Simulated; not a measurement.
Computed with DFT PBE, scalar-relativistic, plane waves, PAW. All cells share a 420 eV cutoff and Γ-centred k meshes spaced at most about 0.3 Å⁻¹ (about 0.25 or finer for metals, 2π included). No spin polarisation.

All energies are static (0 K, no zero-point motion).

Question: Which of these relaxed structures of Si₂SnSe₂ is the lowest in energy?
A.

```xyz
5
Lattice="4.0804 0.0000 0.0000 0.0000 4.0804 0.0000 0.0000 0.0000 7.4532" Properties=species:S:1:pos:R:3 pbc="T T T"
Si    0.0000    0.0000    1.1474
Si    0.0000    0.0000    6.3059
Sn    2.0402    2.0402    3.7266
Se    2.0402    2.0402    0.0000
Se    0.0000    0.0000    3.7266
```

B.

```xyz
5
Lattice="4.0852 0.0000 0.0000 -2.0426 3.5379 0.0000 0.0000 0.0000 8.9169" Properties=species:S:1:pos:R:3 pbc="T T T"
Si    0.0000    2.3586    4.1191
Si    2.0426    1.1793    4.7978
Sn    0.0000    0.0000    0.0000
Se    0.0000    2.3586    1.7904
Se    2.0426    1.1793    7.1265
```

Answer: B. The other, A, lies 0.64 eV/atom higher. Forms: B P-3m1; A P4/mmm. Counting Se atoms around Si and Sn (those within 1.25 times the shortest such distance or 1.15 times the sum of covalent radii; a plus sign parts nearer from farther groups): B has Si 1, Sn 6; A has Si 1+4, Sn 4. B holds Si–Si nets (shortest 2.45 Å); A holds Si–Si pairs (shortest 2.29 Å). Both come from invented guesses.

Cells relaxed within their symmetry can be saddle points. Some candidate types were left out of the draw beforehand, so a known form may be missing.
